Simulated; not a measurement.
The calculation used DFT PBE, scalar-relativistic, plane waves, PAW. Settings: cutoff 420 eV, Γ-centred meshes spaced at most about 0.3 Å⁻¹, and about 0.25 Å⁻¹ or finer for metals (2π included), Gaussian smearing. No spin polarisation.

These are static total energies at zero pressure.

Question: Which of these relaxed structures of Mg3ZrN3 is the lowest in energy?
A.

Space group Immm (No. 71). a = 4.459 Å, b = 4.489 Å, c = 8.867 Å, α = 90.00°, β = 90.00°, γ = 90.00°
| atom | site | symmetry | x | y | z |
| --- | --- | --- | --- | --- | --- |
| Mg | 4i | mm2 | 0.5000 | 0.5000 | 0.7642 |
| Mg | 2d | mmm | 0.0000 | 0.5000 | 0.0000 |
| Zr | 2b | mmm | 0.5000 | 0.0000 | 0.0000 |
| N | 4j | mm2 | 0.5000 | 0.0000 | 0.7592 |
| N | 2c | mmm | 0.5000 | 0.5000 | 0.0000 |

B.

Space group Pm-3m (No. 221). a = 4.464 Å, b = 4.464 Å, c = 4.464 Å, α = 90.00°, β = 90.00°, γ = 90.00°
```json
{"atom": "Mg", "site": "3d", "symmetry": "4/mm.m", "x": "0.0000", "y": "0.5000", "z": "0.0000"}
{"atom": "Zr", "site": "1b", "symmetry": "m-3m", "x": "0.5000", "y": "0.5000", "z": "0.5000"}
{"atom": "N", "site": "3c", "symmetry": "4/mm.m", "x": "0.5000", "y": "0.0000", "z": "0.5000"}
```

C.

Space group P4mm (No. 99). a = 4.234 Å, b = 4.234 Å, c = 5.212 Å, α = 90.00°, β = 90.00°, γ = 90.00°
```
atom  site  symmetry       x       y       z
  Mg    1a       4mm  0.0000  0.0000  0.7666
  Mg    2c      2mm. 0.5000  0.0000  0.2868
  Zr    1b       4mm  0.5000  0.5000  0.7709
   N    2c      2mm. 0.5000  0.0000  0.6927
   N    1a       4mm  0.0000  0.0000  0.1898
```

Answer: B. The next of these, A, lies 170 meV/atom higher. Counting N atoms around Mg and Zr (those within 1.25 times the shortest such distance or 1.15 times the sum of covalent radii; a slash parts the counts of unlike sites): B has Mg 4, Zr 6; A has Mg 4/5, Zr 4; C has Mg 3/5, Zr 4. All come from invented guesses.

A magnetic state wasn't ruled out in cells without spin, among them Pm-3m, Immm, P4mm. Cells relaxed within their symmetry can be saddle points. Some candidate types were left out of the draw beforehand, so a known form may be missing.
